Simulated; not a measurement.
**Is this Cs₂PtC₂ structure a true minimum?**

It was reached by relaxing an invented guess, and it needn't be the stable form of this composition.

Computed with DFT PBE, scalar-relativistic, plane waves, PAW. Plane waves to 420 eV, a k mesh through Γ of 6×6×6 on the computed 5-atom cell and Gaussian smearing (0.02 eV); no spin polarisation.

The cell below (5 atoms, space group P-3m1 (No. 164)) is relaxed within its symmetry.

```
Cs Pt C
1.0
     5.75114    0.00000    0.00000
    -2.87557    4.98063    0.00000
     0.00000    0.00000    5.24667
Cs Pt C
2 1 2
Direct
  0.33333 0.66667 0.27101
  0.66667 0.33333 0.72899
  0.00000 0.00000 0.00000
  0.00000 0.00000 0.37854
  0.00000 0.00000 0.62146
```

For the test a repeat of it with 10 atoms (edges 5.75, 5.75, 10.49 Å) was strained at random (σ = 1.5 % a component), the atoms were moved at random (σ = 0.15 Å), and all was relaxed again on a coarse 3×3×2 mesh (in the run’s order of axes) with 0.10 eV smearing, with no symmetry imposed.

These runs have no spin–orbit coupling, which can matter for Pt.

**Question.** Does it come back?

**Answer.** It returns, within 1 meV/atom of the unmoved cell on that mesh and with the same symmetry when read at 0.1 Å (P-1 at 0.01 Å, so small strains and shifts remain). No instability shows in this cell; modes of other wave vectors, which need another repeat, aren't tested.

Wall-clock times, where recorded: PBE single point (10 atoms), 9.1 s; PBE cell relaxation (2 runs, 5 to 10 atoms), 56 s to 2.2 min each. They ran on one thread of Intel Xeon Platinum 8259CL (Skylake/Cascade Lake). The times give a sense of scale, and aren't a controlled comparison. The hosts were shared, and the program was a development build.
